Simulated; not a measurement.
This run works on a generated trial structure, not on a known crystal.

Input and command of a plane-wave DFT calculation:

```yaml
crystal:
  lattice:
    - [6.10869663, 0.0, 0.0]
    - [0.0, 6.10869663, 0.0]
    - [0.0, 0.0, 6.10869663]
  atoms:
    - { symbol: Cd, position: [0.25, 0.75, 0.25] }
    - { symbol: Cd, position: [0.25, 0.25, 0.75] }
    - { symbol: Cd, position: [0.75, 0.75, 0.75] }
    - { symbol: Cd, position: [0.75, 0.25, 0.25] }
    - { symbol: Te, position: [0.5, 0.0, 0.0] }
    - { symbol: Te, position: [0.0, 0.0, 0.5] }
    - { symbol: Te, position: [0.0, 0.5, 0.0] }
    - { symbol: Se, position: [0.5, 0.5, 0.5] }
basis:
  ecutwfc: 420
kpoints:
  mp_grid: { grid: [4, 4, 4] }
hamiltonian:
  xc: pbe
scf:
  occupations: { method: gaussian, width: 0.1 }
  lower_state_search: "off"
output:
  forces: true
  stress: true
  eigenvalues: true
relax:
  adjacent_minimum: "off"
  f_tol: 0.04
  max_steps: 70
  cell: { stress_tol: 0.4 }
```

```bash
dft run input.yaml --threads 1 --pin off --max-ram 2560MiB --backend cpu --events-out ev --progress --plain --runs-dir out
```

Processor: Intel(R) Xeon(R) Platinum 8488C (Sapphire Rapids), 1 thread, on a host shared with other jobs.

How long does it run, and how much memory does it take?

About 73 s, peak memory 0.65 GiB. It solves 87 bands at 10 k points (after reduction by symmetry) with about 5449 plane waves (on the last cell), in 32 SCF iterations over 5 ionic steps.
